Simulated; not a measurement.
Computed with DFT PBE, scalar-relativistic, plane waves, PAW. All cells share a 420 eV cutoff and Γ-centred k meshes spaced about 0.3 Å⁻¹ or finer (0.25 for metals, 2π included). No spin polarisation.

All energies are static (0 K, no zero-point motion).

Compare these two cells of Al3N, each relaxed at this level.

A.

```
Al N
1.0
     3.03467    0.00000    0.00000
    -1.51733    2.62810    0.00000
     0.00000    0.00000   14.33020
Al N
6 2
Cartesian
  0.0000 1.7521 2.6363
  0.0000 0.0000 0.0344
  0.0000 0.0000 5.1985
  0.0000 1.7521 7.3717
  1.5173 0.8760 9.6776
  0.0000 1.7521 11.9164
  0.0000 0.0000 3.2751
  0.0000 1.7521 0.7311
```

B.

```
Al N
1.0
     3.06372    0.00000    0.00000
    -1.53186    2.65326    0.00000
     0.00000    0.00000    7.03126
Al N
3 1
Direct
  0.00000 0.00000 0.99901
  0.33333 0.66667 0.36781
  0.66667 0.33333 0.66286
  0.33333 0.66667 0.09732
```

Problem. Which form is favoured at zero pressure, and by what margin per atom?

Solution. A is lower, by 84 meV/atom. A has space group P3m1 (No. 156), 14.3 Å³/atom and no gap on its mesh; B has space group P3m1 (No. 156), 14.3 Å³/atom and no gap. In A, around Al on its first site lie 4 N at 1.86–1.91 Å; around Al on its second site lie 3 N at 1.89 Å and 12 Al at 3.01–3.14 Å; N on its first site has 4 Al at 1.86–1.92 Å; 5 more sites not described. In B, around Al on its first site lie 3 N at 1.90 Å and 9 Al at 2.95–3.06 Å; around Al on its second site lie 1 N at 1.90 Å and 3 Al at 2.73 Å; N is surrounded by 4 Al at 1.90 Å, 6 N at 3.06 Å and 12 Al at 3.53–3.61 Å; 1 more site not described. Both come from trial cells of a structure search.

Trial moments fell under 0.15 μB along the way in P3m1; another start might hold them. With atoms moved at random, B ended within 5 meV/atom of its own energy, in a cell of lower symmetry. With atoms moved at random, A (by 9 meV/atom) fell into a lower structure.

Wall-clock times, where recorded: PBE single point (4 runs, 4 to 8 atoms), 7.5 to 17 s each on one thread; PBE cell relaxation (2 runs, 4 to 8 atoms), 53 to 56 s each on one thread; PBE phonon run, 8.8 min on 3 threads. They ran on Intel Xeon at 2.7 GHz. Launch command of the longest: `dft run input.yaml --threads 3 --pin off --max-ram 7680MiB --backend cpu --events-out ev --progress --plain --runs-dir out`. The times give a sense of scale, and aren't a controlled comparison. The hosts were shared with other jobs. The program was a development build.
